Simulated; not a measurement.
Crystal: TiAs.

```
CELL_PARAMETERS angstrom
3.58633 0.00000 0.00000
0.00000 3.58633 0.00000
0.00000 0.00000 2.80932
ATOMIC_POSITIONS crystal
Ti 0.00000 0.00000 0.00000
As 0.50000 0.50000 0.00000
```

The cell was built by a generator and needn't be a form met in nature.

```yaml
Program: an electronic-structure code
Task: relaxation of cell and atoms
Functional: RPBE
Dispersion: D3(BJ)
Potentials_or_basis: built-in PAW
Cutoff: "420 eV (not typed: the program's choice for these potentials)"
k_mesh: 8 × 8 × 9
Occupations: fermi-dirac, width 0.05 eV
Spin: no spin polarisation
```

At the start: volume 18.07 Å³/atom.

Task: Where does the relaxation end?

Result: It ends after 6 steps and the volume is 14.60 Å³/atom (-19.2 %); space group P4/mmm (No. 123, to 0.05 Å).

Step by step:
| step | energy change (eV) | largest force (eV/Å) | volume (Å³) |
| --- | --- | --- | --- |
| 1 | 0.0000 | 0.0000 | 36.13 |
| 2 | -0.4141 | 0.0000 | 32.19 |
| 3 | -0.5390 | 0.0000 | 29.11 |
| 4 | -0.5391 | 0.0000 | 29.22 |
| 5 | -0.5391 | 0.0000 | 29.20 |
| 6 | -0.5374 | 0.0000 | 29.20 |

Final structure:
```yaml
crystal:
  lattice:
    - [3.38968, 0.00000, 0.00000]
    - [0.00000, 3.38968, 0.00000]
    - [0.00000, 0.00000, 2.54131]
  atoms:
    - { symbol: Ti, position: [0.00000, 0.00000, 0.00000] }
    - { symbol: As, position: [0.50000, 0.50000, 0.00000] }
```

Caveat: the volume moved by over 15 %; the plane-wave basis is chosen anew once the cell has moved, so the energies of steps on either side of that aren't comparable; pairwise dispersion overbinds metals, which lowers pressure and volume; the PAW data sets come from PBE, with cores solved anew for the run's functional, which leaves a small shift of forces and pressure.

The RPBE+D3(BJ) cell relaxation behind this (2 atoms in its input) needed 10 s on 2 threads of Arm Neoverse V1, with a peak memory of 0.36 GiB. The command was `dft run input.yaml --threads 2 --pin off --max-ram 5632MiB --backend cpu --events-out ev --progress --plain --runs-dir out`. The host was shared, so the time is rough. The program was a development build.
